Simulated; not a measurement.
Computed with DFT PBE, scalar-relativistic, plane waves, PAW. All cells share a 420 eV cutoff and Γ-centred k meshes spaced about 0.3 Å⁻¹ or finer (0.25 for metals, 2π included). No spin polarisation.

Relaxed structures of Ba₂Nb₂SiN₂, with energies over the first row. Coordination counts Ba, Nb or Si atoms around N (for each partner element, those within 1.25 times its shortest distance or 1.15 times the sum of covalent radii, where it is the nearest in units of that sum or under 1.3; a plus sign parts groups by distance over the sum of covalent radii).

```tsv
#	form	sites	V (Å³/atom)	coordination	ΔE (meV/atom)
1	P-3m1	Ba 2c; Nb 2d; Si 1b; N 2d	29.3	N 1+3	0
2	P4mm	Ba 1b, 1a; Nb 2c; Si 1b; N 2c	24.1	N 1+4	176
```

A further structure, relaxed alike:

```
Ba Nb Si N
1.0
     3.78544   -3.51974    0.00000
     3.78544    3.51974    0.00000
    -0.16536    0.00000    6.08832
Ba Nb Si N
2 2 1 2
Direct
  0.50000 0.50000 0.00000
  0.00000 0.00000 0.00000
  0.00000 0.50000 0.50000
  0.50000 0.00000 0.50000
  0.50000 0.50000 0.50000
  0.74915 0.74915 0.66806
  0.25085 0.25085 0.33194
```

Problem. Where does it fall in the ranking, and at what energy?

Solution. It is the highest, 515 meV/atom above row 1, with space group C2/m (No. 12) and 23.2 Å³/atom. Counting Ba, Nb or Si atoms around N, this cell has N 4+1 and row 1 has N 1+3. Around Ba on its first site lie 2 N at 2.80 Å, 2 Si at 3.05 Å, 2 Ba at 3.52 Å, 2 Ba at 3.79 Å and 8 Nb at 3.95–4.03 Å; around Nb lie 2 N at 2.04 Å, 2 Si at 2.58 Å, 2 Nb at 3.52 Å, 2 Nb at 3.79 Å and 8 Ba at 3.95–4.03 Å; around Si lie 2 N at 2.12 Å, 4 Nb at 2.58 Å and 2 Ba at 3.05 Å; N has 2 Nb at 2.04 Å, 1 Si at 2.12 Å and 2 Ba at 2.74–2.80 Å; 1 more site not described.

A magnetic state wasn't ruled out in cells without spin, among them P-3m1. With atoms moved at random, row 1 came back. Row 2 and the further cell had no clear such test and can be saddle points.

Wall time of the runs, where recorded: PBE cell relaxation (3 runs, 7 atoms), 2.6 to 4.9 min each on one thread; PBE phonon run, 17 min on 3 threads. They ran on Arm Neoverse V1. Launch command of the longest: `dft run input.yaml --threads 3 --pin off --max-ram 7680MiB --backend cpu --events-out ev --progress --plain --runs-dir out`. Each time covers all that its run computed. The hosts were shared with other jobs. The program was a development build.
